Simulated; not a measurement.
# What a trial cell of Y2S3 relaxes into

These are results of DFT PBE, scalar-relativistic, plane waves, PAW, not measurements. Cutoff 420 eV, Γ-centred k mesh, Gaussian smearing, no spin polarisation in the final step.

Y2S3 was placed on the A-type sesquioxide structure type (P-3m1, No. 164), with Y in place of La, S in place of O, at a guessed volume.

```
Y S
1.0
     4.29771    0.00000    0.00000
    -2.14886    3.72193    0.00000
     0.00000    0.00000    6.68654
Y S
2 3
Direct
  0.33333 0.66667 0.24500
  0.66667 0.33333 0.75500
  0.00000 0.00000 0.00000
  0.33333 0.66667 0.64500
  0.66667 0.33333 0.35500
```

Cell and atoms relax at zero pressure; the relaxation can't lower the symmetry of the start. After a coarse first stage the cell is made exact in the group found at 0.06 Å.

Energies over the elements count from the elements' standard structures at the same level, with no empirical corrections.

(1) Which crystal results?

(2) What are its volume, energy, density and gap?

Answers

(1) It keeps P-3m1 (No. 164). The result has the A-type sesquioxide structure. Conventional cell: a = 4.347 Å, c = 7.196 Å. Y has 3 S at 2.65 Å, 1 S at 2.88 Å and 3 S at 3.05 Å; S on Wyckoff site a (1 atom of the primitive cell) has 6 Y at 3.05 Å and 6 S at 3.60 Å; around S on Wyckoff site d (2 atoms of the primitive cell) lie 3 Y at 2.65 Å and 1 Y at 2.88 Å (next S at 3.23 Å).

```xyz
5
Lattice="4.3470 0.0000 0.0000 -2.1735 3.7646 0.0000 0.0000 0.0000 7.1964" Properties=species:S:1:pos:R:3 pbc="T T T"
Y     0.0000    2.5097    1.7307
Y     2.1735    1.2549    5.4657
S     0.0000    0.0000    0.0000
S     0.0000    2.5097    4.6138
S     2.1735    1.2549    2.5826
```

(2) The volume per atom is 23.55 Å³ and the density is 3.86 g/cm³. The energy over the elements is -2.005 eV/atom and the gap on the 6×6×4 mesh is 1.78 eV.

The final run used a 6×6×4 mesh on its 5-atom cell and 0.02 eV smearing. A structure relaxed within its symmetry needn't be a true minimum. The steps took about 40 core-seconds in all.

Cost: 3 runs of about 0.75 core-minutes in all, on Arm Neoverse V1 (shared hosts).